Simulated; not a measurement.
Molecular dynamics on a 1×1×1 supercell (3 atoms) of Rb2Te (antifluorite), relaxed with r2SCAN. Forces come from PBEsol: constant energy and volume (NVE), velocities drawn at 200 K, steps of 2 fs. Computed, non-magnetic; the trajectory is short and the cell small, so nothing here is a converged average.

```yaml
crystal:
  lattice:
    - [0.0, 4.2761695794, 4.2761695794]
    - [4.2761695794, 0.0, 4.2761695794]
    - [4.2761695794, 4.2761695794, 0.0]
  atoms:
    - { symbol: Te, position: [0.0, 0.0, 0.0] }
    - { symbol: Rb, position: [0.25, 0.25, 0.25] }
    - { symbol: Rb, position: [0.75, 0.75, 0.75] }
kpoints:
  mp_grid: { grid: [4, 4, 4] }
hamiltonian:
  xc: pbesol
scf:
  occupations: { method: fermi_dirac, width: 0.02 }
md:
  ensemble: nve
  temperature: 200
  timestep: 2.0
  n_steps: 20
  initial_velocities: maxwell_boltzmann
  seed: 9450
```

Command: `dft run input.yaml --threads 4 --pin off --max-ram 3686MiB --backend cpu --events-out ev --progress --plain --runs-dir out`.

Task: What wall time did it need on 4 threads of Arm Neoverse N1 (shared host), load about 0.9 per core, and what peak of host memory did it reach?

Result: About 48 s, with a peak of 0.52 GiB.

| step | t (fs) | T (K) | free energy F from step 0 (meV/atom) | kinetic energy (meV/atom) | largest force (eV/Å) |
| --- | --- | --- | --- | --- | --- |
| 0 | 0 | 200 | 0.0 | 17.2 | 0.00 |
| 1 | 2 | 200 | 0.0 | 17.2 | 0.01 |
| 2 | 4 | 199 | 0.0 | 17.2 | 0.01 |
| 3 | 6 | 199 | 0.1 | 17.1 | 0.02 |
| 4 | 8 | 198 | 0.2 | 17.1 | 0.03 |
| 5 | 10 | 197 | 0.3 | 17.0 | 0.03 |
| 6 | 12 | 195 | 0.4 | 16.8 | 0.04 |
| 7 | 14 | 194 | 0.6 | 16.7 | 0.05 |
| 8 | 16 | 192 | 0.7 | 16.5 | 0.05 |
| 9 | 18 | 190 | 0.9 | 16.3 | 0.06 |
| 10 | 20 | 187 | 1.1 | 16.1 | 0.07 |
| 11 | 22 | 185 | 1.3 | 15.9 | 0.07 |
| 12 | 24 | 182 | 1.6 | 15.7 | 0.08 |
| 13 | 26 | 179 | 1.8 | 15.4 | 0.08 |
| 14 | 28 | 176 | 2.1 | 15.1 | 0.09 |
| 15 | 30 | 172 | 2.4 | 14.8 | 0.10 |
| 16 | 32 | 169 | 2.7 | 14.5 | 0.10 |
| 17 | 34 | 165 | 3.0 | 14.2 | 0.11 |
| 18 | 36 | 161 | 3.4 | 13.9 | 0.11 |
| 19 | 38 | 157 | 3.7 | 13.5 | 0.12 |
| 20 | 40 | 153 | 4.1 | 13.1 | 0.13 |

The temperature goes from 200 K to 153 K in 40 fs. The conserved energy stays within 0.00 meV an atom. By the last step the atoms have moved 0.07 Å in the root mean square, the drift of the whole cell taken out, 0.09 Å at most.

Positions (Å) and forces (eV/Å) at step 20:
```
Te  -0.004  -0.010   0.024     0.002   0.038  -0.068
Rb   2.192   2.083   2.088    -0.072   0.068   0.072
Rb   6.365   6.485   6.428     0.070  -0.105  -0.004
```
